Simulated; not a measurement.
⁸⁷Sr NMR of the central transition in SrTiO3

Cell: a COD entry, its atoms then relaxed with PBE in this cell.

```
Sr Ti O
1.0
    -2.75550    2.75550    3.89800
     2.75550   -2.75550    3.89800
     2.75550    2.75550   -3.89800
Sr Ti O
2 2 6
Direct
  0.75000 0.25000 0.50000
  0.25000 0.75000 0.50000
  0.00000 0.00000 0.00000
  0.50000 0.50000 0.00000
  0.25000 0.25000 0.00000
  0.75000 0.75000 0.00000
  0.72832 0.22832 0.95665
  0.22832 0.27168 0.50000
  0.27168 0.77168 0.04335
  0.77168 0.72832 0.50000
```

Sites (sets of like atoms) are named by element and the number of their first atom in this list.

Computed with an electronic-structure code: DFT, r2SCAN, plane waves and PAW, scalar-relativistic, 500 eV cutoff, Γ-centred 8×8×8 k-points, Fermi–Dirac smearing 0.02 eV.

⁸⁷Sr has I = 9/2 and Q = 305.0 mb (Pyykkö 2018); at 28.2 T its Larmor frequency is ν₀ = 52.2 MHz. Only the quadrupole interaction is simulated: positions count from each site's isotropic chemical shift, and J coupling is left out, as are shift anisotropy and dipolar coupling, which fast spinning averages.

Question: What does the ⁸⁷Sr spectrum (fast magic-angle spinning) show for each site?

Answer: 

| site | first shell | C_Q (MHz) | η | P_Q (MHz) | δ_QIS (ppm) | breadth (kHz) |
| --- | --- | --- | --- | --- | --- | --- |
| Sr | 12 O at 2.64–2.88 Å | -11.0 | 0.00 | 11.0 | -61.1 | 6.84 |

δ_QIS = −(ν_Q²/30ν₀²)[I(I+1) − 3/4](1 + η²/3) × 10⁶ ppm with ν_Q = 3|C_Q|/[2I(2I−1)]; it falls as 1/B₀² in ppm, and the breadth as 1/B₀ in kHz.

An axis of threefold or higher order runs through Sr, so V_zz lies along it and η is zero.

Without spin–orbit coupling (the program notes it for Sr) the gradients can shift by some per cent, and by up to a factor of two, as the program warns.

Cost: the run behind this (10 atoms in its input) took 5.2 s on 4 threads of AMD EPYC 9R45 (Zen 5), with a peak memory of 1.1 GiB. Command: `dft run input.yaml --threads 4 --pin off --max-ram 8192MiB --backend cpu --events-out ev --progress --plain --runs-dir out`. The host was shared, and the program was a development build.
